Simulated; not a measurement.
The elements of this relaxed trial crystal are hidden behind letters.

```
lattice vectors (Å)
  -2.1687    2.1687    3.5164
   2.1687   -2.1687    3.5164
   2.1687    2.1687   -3.5164
fractional positions
X 0.5000 0.0000 0.5000
X 0.0000 0.5000 0.5000
Z 0.0000 0.0000 0.0000
Z 0.7500 0.2500 0.5000
Z 0.2500 0.7500 0.5000
```

Computed with DFT PBE, scalar-relativistic, plane waves, PAW. The final run on the 5-atom cell used 420 eV, a Γ-centred 12×12×12 mesh, 0.10 eV smearing and no spin polarisation.

| Item | Value |
| --- | --- |
| Space group | I4/mmm (No. 139) |
| Conventional cell | a = 4.337 Å, c = 7.033 Å |
| Volume per atom | 13.23 Å³ |
| Density | 4.71 g/cm³ |
| Energy over the elements | −0.83 eV/atom |
| Gap on the 12×12×12 mesh of the 5-atom cell | 0 eV (a metal) |

Energies are uncorrected and count from the elements' standard states at the same level.

Problem. X is a p-block element of period 4 and Z is a p-block element of period 2. Which elements are they?

Solution. X = Ga, Z = O, so the formula is Ga2O3. Density times volume gives a mean mass of 4.71 × 13.23/1.6605 = 37.5 u per atom, and this set has 37.5 u. Ga has 2 O at 1.76 Å and 2 O at 2.17 Å; around O on a site of symmetry 4/mmm lie 4 Ga at 2.17 Å and 8 O at 2.79 Å; O on a site of symmetry -4m2 is surrounded by 2 Ga at 1.76 Å and 4 O at 2.79 Å. Other sets within the hints have nearly the same mass, so mass alone doesn't settle it; this one was computed.

The zero gap may come from the functional, which often closes small gaps. Symmetry constrained the relaxation, so the result can be a saddle point. Another cell of Ga2O3 relaxed alike, in R3m, lies 0.91 eV/atom lower, so this cell isn't the stable form at this level.

Wall time of the runs with 5 atoms in the input, where recorded: PBE single point (2 runs), 7.1 to 22 s each; PBE cell relaxation (3 runs), 53 s to 2.6 min each. They ran on one thread of Intel Xeon Platinum 8259CL (Skylake/Cascade Lake) or Intel Xeon Platinum 8488C (Sapphire Rapids). Launch command: `dft run input.yaml --threads 1 --pin off --max-ram 2560MiB --backend cpu --events-out ev --progress --plain --runs-dir out`. This isn't a like-for-like benchmark. The hosts were shared with other jobs. The program was a development build.
